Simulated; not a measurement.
## 5 guesses for Al5BN6 and where they end

Method: DFT PBE, scalar-relativistic, plane waves, PAW. Settings: cutoff 420 eV, Γ-centred meshes spaced at most about 0.3 Å⁻¹ (2π included), Gaussian smearing. No spin polarisation in the final relaxations.

Each guess was relaxed in cell and atoms at zero pressure, within the symmetry of its start. Temperature and zero-point effects are left out. Coordination counts B or N atoms around Al (for each partner element, those within 1.25 times its shortest distance or 1.15 times the sum of covalent radii, where it is the nearest in units of that sum or under 1.3; a plus sign parts groups by distance over the sum of covalent radii; a slash parts the counts of unlike sites). For orderings, «n of Z unlike» gives the unlike atoms among the Z nearest shared sites at the start, averaged over those sites.

```csv
guess,made from,start group,V start (Å³/atom),end group,V end (Å³/atom),coordination at the end,gap on mesh (eV),E over the lowest end (meV/atom)
1,B/Al ordered on a cell of BN,P-6m2,12.3,P-6m2,18.4,Al 3,1.62,285
2,"Al/B on rock salt sites, 2.7 of 12 unlike",P4/mmm,12.3,P4/mmm,8.0,Al 6,2.49,99
3,"Al/B on rock salt sites, 3.3 of 12 unlike",Pmmm,12.3,Pmmm,8.0,Al 6,2.16,104
4,B/Al ordered on a cell of BN,P-6m2,12.3,P-6m2,9.5,Al 3+2/5,2.49,0
5,"Al/B on rock salt sites, 2.0 of 12 unlike",P-3m1,12.3,?,?,?,?,?
```

Guess 5 as it starts:

```cif
data_structure
_symmetry_space_group_name_H-M 'P-3m1'
_symmetry_Int_Tables_number 164
_cell_length_a 3.2640
_cell_length_b 3.2640
_cell_length_c 15.9900
_cell_angle_alpha 90.000
_cell_angle_beta 90.000
_cell_angle_gamma 120.000
_cell_volume 147.53
loop_
_atom_site_label
_atom_site_type_symbol
_atom_site_symmetry_multiplicity
_atom_site_Wyckoff_symbol
_atom_site_fract_x
_atom_site_fract_y
_atom_site_fract_z
_atom_site_occupancy
Al1 Al 2 d 0.33333 0.66667 0.33333 1
Al2 Al 1 b 0.00000 0.00000 0.50000 1
Al3 Al 2 d 0.33333 0.66667 0.83333 1
B1 B 1 a 0.00000 0.00000 0.00000 1
N1 N 2 d 0.66667 0.33333 0.41667 1
N2 N 2 c 0.00000 0.00000 0.75000 1
N3 N 2 d 0.66667 0.33333 0.91667 1
```

Question: Fill in the missing row: what does this guess relax into, and where does it rank?

Answer: It ends in Al and B ordered on rock salt sites, space group P-3m1 (No. 164), with a = 2.822 Å, c = 13.804 Å, 7.9 Å³/atom and a gap of 2.75 eV. It lies 100 meV/atom over the lowest end, within the noise of guess 2 and below guess 3. Counting B or N atoms around Al, this end has Al 6 and the lowest (guess 4) has Al 3+2/5.

```xyz
12
Lattice="2.8223 0.0000 0.0000 -1.4111 2.4441 0.0000 0.0000 0.0000 13.8038" Properties=species:S:1:pos:R:3 pbc="T T T"
Al    0.0000    1.6294    4.5448
Al    0.0000    0.0000    6.9019
Al    1.4111    0.8147    9.2590
Al    0.0000    1.6294   11.6158
Al    1.4111    0.8147    2.1879
B     0.0000    0.0000    0.0000
N     1.4111    0.8147    5.7234
N     0.0000    1.6294    8.0804
N     0.0000    0.0000   10.4367
N     1.4111    0.8147   12.8128
N     0.0000    1.6294    0.9909
N     0.0000    0.0000    3.3671
```

The zero of energy is the elements' standard structures at the same level (N₂ as a molecule); no fitted shifts are applied.

Question: Is the lowest end bound against the elements?

Answer: Yes: its formation energy is −0.907 eV/atom. A negative formation energy is needed for stability but isn't enough: competing phases decide.

Weakly bound directions are ill-defined at this level, which has no dispersion term (P-6m2 at 18.4 Å³/atom), and this can change margins and order among such cells. Kohn–Sham gaps at this level usually fall short of measured ones. Cells relaxed within their symmetry can be saddle points. A lower structure may well exist outside this small set. Some types were kept out of the candidates beforehand, so the set may lack a known form.

Cost: 5 of the runs behind this (PBE cell relaxation; inputs of 12 atoms) needed 28 s to 2 min of wall time each (median 62 s), on one thread of Intel Xeon Platinum 8259CL (Skylake/Cascade Lake). Launch command: `dft run input.yaml --threads 1 --pin off --max-ram 2560MiB --backend cpu --events-out ev --progress --plain --runs-dir out`. The hosts were shared, and the program was a development build.
